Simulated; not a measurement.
```
CELL_PARAMETERS angstrom
0.00000 3.03300 3.03300
3.03300 0.00000 3.03300
3.03300 3.03300 0.00000
ATOMIC_POSITIONS crystal
O 0.00000 0.00000 0.00000
Rb 0.25000 0.25000 0.25000
Rb 0.75000 0.75000 0.75000
```

```json
{
 "orbitals": "PBE",
 "datasets": "hand-made PAW set at its accurate level",
 "k mesh": "4×4×4",
 "empty bands": "359",
 "response cutoff": "200 eV",
 "wave cutoff": "900 eV",
 "frequencies": "contour deformation",
 "q → 0 term": "analytic weight of Carrier, Rohra and Görling",
 "band sums": "cut at the band count",
 "spin-orbit coupling": "off"
}
```

Program: an electronic-structure code. The Kohn-Sham gap (from k = (0, -0.5, -0.5) to Γ) is 2.73 eV and the electronic dielectric constant on this mesh 3.8.

Task: What G0W0 gap follows between the same band edges?

Result: 3.88 eV, a change of +1.15 eV. The valence edge moves by -0.93 eV (Z = 0.72) and the conduction edge by +0.22 eV (Z = 0.83).

The cell is a model at fixed atoms and needn't be the relaxed known crystal. Points k are given in fractions of the reciprocal vectors. The mesh is coarse, so these are values at the stated settings, not converged ones. Band sums or response are cut, so the gap isn't at its basis limit. The gap is read on the mesh, and the crystal's band edges can lie off it.
